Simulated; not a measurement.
## Relaxation: CoMo2S4

Input:

```yaml
crystal:
  lattice:
    - [-0.007832, 3.213784, -0.047582]
    - [3.665372, -1.690676, 5.155796]
    - [2.856552, 0.068141, -5.154455]
  atoms:
    - { symbol: S, position: [0.98543, 0.98032, 0.983016] }
    - { symbol: S, position: [0.339354, 0.723235, 0.020955] }
    - { symbol: Co, position: [0.629167, 0.272039, 0.978791] }
    - { symbol: S, position: [0.099272, 0.210757, 0.442112] }
    - { symbol: S, position: [0.903435, 0.779406, 0.548464] }
    - { symbol: Mo, position: [0.235339, 0.50769, 0.306165] }
    - { symbol: Mo, position: [0.764869, 0.472939, 0.677777] }
  symmetry: { detect: false, time_reversal: true }
kpoints:
  mp_grid: { grid: [6, 3, 4], shift: [0.5, 0.0, 0.5] }
magnetization:
  spin_polarized: true
scf:
  occupations: { method: fermi_dirac }
  lower_state_search: "off"
hamiltonian:
  pseudopotentials: { kind: paw }
  xc: pbe
  hubbard:
    projectors: all-electron-ortho-atomic
    sites:
      - { species: Co, l: d, u_eff: 2.34 }
      - { species: Mo, l: d, u_eff: 0.72 }
basis:
  ecutwfc: 420
  fft_grid_basis: typed
relax:
  max_steps: 60
output:
  forces: true
  stress: true
  eigenvalues: true
  populations: true
  elf: true
  write_potential: true
  volumetric_format: npy
  dos:
    e_range: [-12, 8]
    de: 0.05
    projected: { site_lists: { Co: [Co], Mo: [Mo], S: [S] } }
  write_density: true
  bader: false
checkpoint:
  read: saved_state
```

Launch command:

```bash
dft run input.yaml --threads 2 --pin off --max-ram 4096MiB --backend cpu --events-out ev --progress --plain --runs-dir out
```

Origin of the cell: a cell with a point defect, so it need not be a known compound.

The smearing width isn't typed, so it takes its default of 0.1 eV.

The saved state is a converged single point of the same cell. Its moments changed on the way.

Steps:

| step | ΔF (meV/atom) | max force component (eV/Å) | SCF iterations | step was |
| --- | --- | --- | --- | --- |
| 1 | 0.0 | 2.851 | 12 | accepted |
| 2 | -166.7 | 2.393 | 13 | accepted |
| 3 | -280.5 | 1.362 | 13 | accepted |
| 4 | -325.2 | 0.515 | 13 | accepted |
| 5 | -336.4 | 0.228 | 25 | accepted |
| 6 | -340.8 | 0.203 | 21 | accepted |
| 7 | -340.6 | 0.648 | 23 | rejected |
| 8 | -344.9 | 0.113 | 17 | accepted |
| 9 | -347.4 | 0.206 | 22 | accepted |
| 10 | -352.5 | 0.380 | 20 | accepted |
| 11 | -354.8 | 0.932 | 18 | accepted |
| 12 | -366.9 | 0.711 | 14 | accepted |
| 13 | -402.1 | 0.979 | 16 | accepted |
| 14 | -448.0 | 0.783 | 16 | accepted |
| 15 | -508.2 | 0.969 | 17 | accepted |
| 16 | -575.1 | 0.632 | 17 | accepted |
| 17 | -606.3 | 0.535 | 18 | accepted |
| 18 | -610.2 | 0.136 | 14 | accepted |
| 19 | -611.1 | 0.178 | 15 | accepted |
| 20 | -611.7 | 0.137 | 13 | accepted |
| 21 | -611.9 | 0.035 | 11 | accepted |
| 22 | -612.0 | 0.018 | 10 | accepted |
| 23 | -612.0 | 0.010 | 8 | accepted |

Before:

Space group P1 (No. 1); the run's cell has a = 3.214 Å, b = 6.548 Å, c = 5.893 Å, α = 114.85°, β = 88.66°, γ = 105.74°. Shortest distances: Mo–S 2.23 Å, S–S 2.32 Å, Co–S 2.41 Å, Co–Mo 2.44 Å, Mo–Mo 2.69 Å, Co–Co 3.21 Å.

The relaxed structure.

Space group P1 (No. 1); the run's cell has a = 3.214 Å, b = 6.548 Å, c = 5.893 Å, α = 114.85°, β = 88.66°, γ = 105.74°. Shortest distances: Co–S 2.10 Å, Mo–S 2.33 Å, Co–Mo 2.70 Å, Mo–Mo 2.78 Å, S–S 2.83 Å, Co–Co 3.21 Å.

```
CELL_PARAMETERS angstrom
-0.00783 3.21378 -0.04758
3.66537 -1.69068 5.15580
2.85655 0.06814 -5.15445
ATOMIC_POSITIONS crystal
S 0.43309 0.17284 0.04282
S 0.19291 0.67432 0.03468
Co 0.94320 0.17745 0.81483
S 0.94193 0.18106 0.44938
S 0.74829 0.77589 0.58255
Mo 0.10428 0.49242 0.32549
Mo 0.59317 0.47241 0.70752
```

```yaml
Free_energy_lowered_by: 612.0 meV/atom
Final_pressure: 8.85 GPa
Relaxation_steps_listed: 23
Gap_on_the_mesh: none (metal)
Site_moments_at_the_end_small_spheres_which_read_low: Co3 +0.9 μB
Total_moment: 1.00 μB
```

Caveats: the SCF threshold is looser than advised for a stress; the electronic state may be unstable; the k mesh is coarse if the cell is a metal; the magnetic state was chosen at the start cell and may not be the lowest after relaxing; the program can leave such a cell on a higher state.

Time: 17 min on 2 threads of Arm Neoverse V1, on a shared host, peak memory 0.66 GiB, from a saved density.
